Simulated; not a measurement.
Structure: Li2IF as one 4-atom ordering (R-3m) on the rocksalt lattice, at its r2SCAN minimum. Space group R-3m (No. 166), trigonal; conventional cell a = 3.772 Å, c = 17.176 Å, 17.64 Å³ an atom. F is surrounded by 6 Li at 2.42 Å; I is surrounded by 6 Li at 2.83 Å; Li is surrounded by 3 F at 2.42 Å and 3 I at 2.83 Å.

```cif
data_structure
_symmetry_space_group_name_H-M 'R-3m:H'
_symmetry_Int_Tables_number 166
_cell_length_a 3.7719
_cell_length_b 3.7719
_cell_length_c 17.1755
_cell_angle_alpha 90.000
_cell_angle_beta 90.000
_cell_angle_gamma 120.000
_cell_volume 211.62
loop_
_atom_site_label
_atom_site_type_symbol
_atom_site_symmetry_multiplicity
_atom_site_Wyckoff_symbol
_atom_site_fract_x
_atom_site_fract_y
_atom_site_fract_z
_atom_site_occupancy
F1 F 3 a 0.00000 0.00000 0.00000 1
I1 I 3 b 0.33333 0.66667 0.16667 1
Li1 Li 6 c 0.00000 0.00000 0.27200 1
```

The questions ask for values computed with an electronic-structure code on this geometry. (Calculated; non-magnetic; the phase may be known or hypothetical.)

(1) What gap does PBE give, and where are the band edges?

(2) How does the gap change from PBE to PBE+SOC (8×8×8)?

(3) What does PBE0 give for the gap (6×6×6 mesh)?

(4) Order these levels by the gap that they give, smallest first.
A. PBE
B. PBE0
C. r2SCAN
D. HSE06

(5) What does G0W0@PBE with 210 empty bands, a screening cutoff of 120 eV and a 4×4×4 mesh give?

(6) How strongly does the crystal screen a field with clamped ions (r2SCAN)?

Results:

(1) The PBE gap is direct at Γ: 2.03 eV.

(2) PBE+SOC gives a direct gap of 1.64 eV at Γ. The gap differs by -0.39 eV from PBE's.

(3) PBE0 gives a direct gap of 3.71 eV at Γ. The gap differs by +1.68 eV from PBE's.

(4) A (2.03 eV), C (2.59 eV), D (3.02 eV), B (3.71 eV).

(5) 3.87 eV (PBE's gap over the path plus the quasiparticle shift read on the mesh). The quasiparticle gap on this mesh is 3.86 eV (direct at Γ), against 2.02 eV from PBE: +1.84 eV. Renormalisation factors Z lie between 0.78 and 0.84. No extrapolation in bands, cutoff or mesh was made for G0W0.

(6) The electronic dielectric tensor ε∞ is 3.41 along x and y, 2.94 along z. Born charges, averaged over directions: F -1.37, I -1.03, Li +1.20 e.

Only the levels marked +SOC include spin-orbit coupling.

Cost: 9 timed runs behind this (inputs of 4 atoms) needed 5.8 s to 5.5 min of wall time each (median 47 s), on 2 threads (processor not recorded). Of these: PBE band structure, 5.8 s; r2SCAN single point, 9.8 s; r2SCAN relaxation, 34 s; PBE relaxation, 47 s; PBE0 single point, 4.3 min; HSE06 single point, 5.5 min. The times give a sense of scale, and aren't a controlled comparison. The program was a development build.
